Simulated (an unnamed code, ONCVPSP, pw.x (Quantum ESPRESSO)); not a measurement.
**From atom to crystal: ONCV potential for niobium**

* Element: Nb
* Generator: ONCVPSP 4.0.1
* Type: optimised norm-conserving Vanderbilt (ONCV)
* Functional: PBE
* Relativity: scalar-relativistic
* Frozen core: [Kr]
* Valence charge: 5
* Reference configuration: 4d4 5s0.75 5p0.25
* Partial waves: 5s: rc 3.15 bohr, ncon 4, nbas 8, qcut 1.7 1/bohr, 2 projectors, debl 0.5 Ha; 5p: rc 3.35 bohr, ncon 3, nbas 7, qcut 2.2 1/bohr, 2 projectors, debl 3.8 Ha; 4d: rc 1.90 bohr, ncon 3, nbas 7, qcut 4.9 1/bohr, 2 projectors, debl 3.1 Ha
* Local potential: polynomial inside 1.70 bohr (lpopt 2, dvloc0 0 Ha)
* Core correction: polynomial model core, fcfact 0.35

Crystal test: fcc Nb in pw.x 7.5, no spin, 13³ k-points, Fermi–Dirac smearing 0.01 Ry, cutoffs 120/480 Ry. The lattice is a test structure that the element need not adopt, and mesh and smearing are coarse.

pw.x input:

```
&control
  calculation='scf', prefix='x', pseudo_dir='./', outdir='./tmp', tstress=.true., disk_io='low'
/
&system
  ibrav=0, nat=1, ntyp=1, ecutwfc=120, ecutrho=480, nbnd=9,
  occupations='smearing', smearing='fd', degauss=0.01
/
&electrons
  conv_thr=1e-09, mixing_beta=0.4, electron_maxstep=70
/
ATOMIC_SPECIES
Nb 1.0 Nb.UPF
CELL_PARAMETERS angstrom
  0.00000000 2.10948094 2.10948094
  2.10948094 0.00000000 2.10948094
  2.10948094 2.10948094 0.00000000
ATOMIC_POSITIONS crystal
Nb 0.0000 0.0000 0.0000
K_POINTS automatic
13 13 13 0 0 0
```

```bash
pw.x < Nb.scf.in > Nb.scf.out
```

**Question.** How does the run end?

**Answer.** It converges; the pressure is -2.90 GPa against 0.27 GPa from all-electron LAPW. The largest radius (3.35 bohr) exceeds half the bond length (2.82 bohr), so the spheres overlap, which is one possible source of error among others. This is a poor potential for the solid. The generator flags a localised state at positive energy (s at 16 eV). Atomic configuration tests: 2 of 4 tests not solved or not reliable. The log shows:

```
     iteration #  1     ecut=   120.00 Ry     beta= 0.40
     total energy              =     -14.04336711 Ry
     estimated scf accuracy    <       0.11403881 Ry
     iteration #  2     ecut=   120.00 Ry     beta= 0.40
     total energy              =     -14.03835674 Ry
     estimated scf accuracy    <       0.01993124 Ry
     iteration #  3     ecut=   120.00 Ry     beta= 0.40
     total energy              =     -14.04253918 Ry
     estimated scf accuracy    <       0.00022530 Ry
     iteration #  4     ecut=   120.00 Ry     beta= 0.40
     c_bands:  1 eigenvalues not converged
     c_bands:  1 eigenvalues not converged
     c_bands:  1 eigenvalues not converged
     c_bands:  1 eigenvalues not converged
     [... 7 repeated lines left out ...]
     total energy              =     -14.04277133 Ry
     estimated scf accuracy    <       0.00006678 Ry
     [... 2 iterations left out ...]
     iteration #  7     ecut=   120.00 Ry     beta= 0.40
     total energy              =     -14.04278482 Ry
     estimated scf accuracy    <          8.7E-09 Ry
     iteration #  8     ecut=   120.00 Ry     beta= 0.40
     total energy              =     -14.04278486 Ry
     estimated scf accuracy    <          4.3E-09 Ry
     iteration #  9     ecut=   120.00 Ry     beta= 0.40
     total energy              =     -14.04278486 Ry
     estimated scf accuracy    <          1.8E-09 Ry
     iteration # 10     ecut=   120.00 Ry     beta= 0.40
     the Fermi energy is    10.8496 ev
!    total energy              =     -14.04278486 Ry
     estimated scf accuracy    <          6.7E-11 Ry
     smearing contrib. (-TS)   =      -0.00718974 Ry
     The total energy is F=E-TS. E is the sum of the following terms:
     one-electron contribution =       7.70405315 Ry
     hartree contribution      =       0.14633370 Ry
     xc contribution           =      -7.50919574 Ry
     ewald contribution        =     -14.37678624 Ry
     convergence has been achieved in  10 iterations
          total   stress  (Ry/bohr**3)                   (kbar)     P=      -29.03
```

One of the runs behind this, made with ONCVPSP, took 3.1 s (wall time) on one thread of Intel Xeon 6975P-C. Launch command: `oncvpsp.x < Nb.dat > Nb.out`. The host was shared, so the time is rough.
